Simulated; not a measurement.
**La3InN in the antiperovskite structure**

Level of theory: DFT, PBE with spin–orbit coupling, two-component spinors; plane waves to 420 eV with PAW datasets, Γ-centred 6×6×6 mesh, 0.05 eV Gaussian smearing; PAW files: the program's generated set soft_2.

```xyz
5
Lattice="5.1414 0.0000 0.0000 0.0000 5.1414 0.0000 0.0000 0.0000 5.1414" Properties=species:S:1:pos:R:3 pbc="T T T"
La    0.0000    2.5707    2.5707
La    2.5707    0.0000    2.5707
La    2.5707    2.5707    0.0000
In    0.0000    0.0000    0.0000
N     2.5707    2.5707    2.5707
```

The start was a prototype's sites filled with these elements; the Crystallography Open Database holds the compound in this structure.

The run above is the reference. The same cell was run again with other input settings; several of them aren't fit for production, so the rows show the settings' effect and aren't properties of the material.

| keys changed | outcome | ΔE (meV/atom) | P (GPa) | gap on the mesh (eV) | cell moment (μB) | largest force component (eV/Å) | SCF iterations | rough core-seconds | new warnings |
| --- | --- | --- | --- | --- | --- | --- | --- | --- | --- |
| none (reference) | converged | 0.0 | 0.0 | metal | 0.00 (no moment typed) | 0.000 | – | – | – |
| kpoints.mp_grid.grid: [6, 6, 6] → [8, 8, 8]; basis.xc_grid: 3 | converged | -6.2 | -0.1 | metal | 0.00 (no moment typed) | 0.000 | 9 | 140 | – |
| accuracy: "low"; kpoints.mp_grid.grid: [6, 6, 6] → [8, 8, 8] | converged | -6.2 | -0.1 | metal | 0.00 (no moment typed) | 0.000 | 9 | 140 | – |
| hamiltonian.xc: "pbe" → "pbesol"; basis.ecutwfc: 420 → "14.7 Ry" | converged | – | -1.8 | metal | 0.00 (no moment typed) | 0.000 | 8 | 30 | cutoff below recommended |
| hamiltonian.hubbard: {"sites": [{"species": "La", "l": "f", "u_eff": 6.0}], "double_counting": "fll"} | converged | – | 2.0 | metal | 0.00 (no moment typed) | 0.000 | 9 | 120 | filled band counts differ across k points |
| scf.initial_density.chi_scale: 0.1 | converged | 0.0 | 0.0 | metal | 0.00 (no moment typed) | 0.000 | 8 | 70 | – |
| scf.algorithm: "direct_min" | converged | 0.0 | 0.0 | metal | 0.00 (no moment typed) | 0.000 | 8 | 230 | – |

ΔE is the energy with the smearing extrapolated to zero. It is left out where the change alters the Hamiltonian or the spin treatment. The varied runs start from atomic densities (corrected by the program's trained start where that serves), with the default search for lower states unless a row changes it.

**Question.** What happens with these changes: basis.ecutwfc: 420 → "600 eV"?

**Answer.** outcome converged, ΔE (meV/atom) -1.4, P (GPa) 0.0, gap on the mesh (eV) metal, cell moment (μB) 0.00 (no moment typed), largest force component (eV/Å) 0.000, SCF iterations 8, rough core-seconds 90.

**Question.** What happens with these changes: hamiltonian.hubbard: {"sites": [{"species": "La", "l": "f", "u_eff": 8.0}], "double_counting": "fll"}; kpoints.mp_grid.grid: [6, 6, 6] → [8, 8, 8]?

**Answer.** outcome converged, P (GPa) 2.3, gap on the mesh (eV) metal, cell moment (μB) 0.00 (no moment typed), largest force component (eV/Å) 0.000, SCF iterations 9, rough core-seconds 160, new warnings filled band counts differ across k points.

Changing scf.initial_density.chi_scale only steers the path to self-consistency, so the energy stays within 0.5 meV/atom.

Changing scf.algorithm only steers the path to self-consistency, so the energy stays within 0.5 meV/atom.

1 further run (cut off, refused for memory, with changed atoms or starts, or in doubt) is left out.

Hardware used for the timed runs behind this: 4 threads of Intel Xeon Platinum 8259CL (Skylake/Cascade Lake). The hosts were shared, and the program was a development build.
